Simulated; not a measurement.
Input deck for the program, then the block of the output on the nuclei.

The cell is a structure deposited in the COD, relaxed with PBE at fixed cell and then changed (z stretched by 3 %, ions relaxed).

```yaml
crystal:
  lattice:
    - [5.779, 0.0, 0.0]
    - [0.0, 6.197, 0.0]
    - [0.0, 0.0, 3.00142]
  atoms:
    - { symbol: Ge, position: [0.1657019076, 0.6280627446, 0.0] }
    - { symbol: Ge, position: [0.8342980924, 0.3719372554, 0.0] }
    - { symbol: Ge, position: [0.3342980924, 0.1280627446, 0.5] }
    - { symbol: Ge, position: [0.6657019076, 0.8719372554, 0.5] }
    - { symbol: Pt, position: [0.0, 0.0, 0.0] }
    - { symbol: Pt, position: [0.5, 0.5, 0.5] }
kpoints:
  mp_grid: { grid: [8, 8, 16] }
scf:
  occupations: { method: fermi_dirac, width: 0.05 }
hamiltonian:
  xc: pbe
  pseudopotentials: { kind: paw }
output:
  forces: true
  stress: true
  populations: true
  efg: { quadrupole_moments_barn: { Ge: -0.196 }, contact_densities: true }
relax:
  f_tol: 0.02
  max_steps: 60
```

```sh
dft run input.yaml --threads 1 --pin off --max-ram 3072MiB --backend cpu --events-out ev --progress --plain --runs-dir out
```

The run relaxes the ions first, and the block belongs to the relaxed positions.

Of the output, the block on the nuclei alone is shown; the set-up, the SCF iterations, energies, forces and stress are cut. One atom of each set with nearly equal values is shown.

```
--- PAW observables at the nuclei: V_zz in 10²¹ V/m², potentials from the cell's mean, atoms counted from 1 ---
  atom   1  Ge V_zz =    +9.119038   η = 0.8111   by run symmetry: allowed   C_q = -43.2175 MHz
            electrostatic potential = -4328.498763 V   contact ρ = 210263.258163 e/Å³
  atom   5  Pt V_zz =   +17.097744   η = 0.2680   by run symmetry: allowed
            electrostatic potential = -16116.736362 V   contact ρ = 12084561.933513 e/Å³
```

The relaxation (3 steps) took 53 s of wall time (53 s of CPU time) and 1.4 GiB at its peak, on 1 thread of AMD EPYC 9R45 (Zen 5) (x86_64; 16 cores open to the job, memory cap 3.0 GiB, no GPU), a shared host with a load of 0.4 a core.

With no gap above 0.1 eV, as in a metal, the gradients can converge slowly in k. Spin–orbit coupling is left out, which by the program's warning shifts gradients at and beside heavy atoms such as Pt by some per cent, and by up to a factor of two.
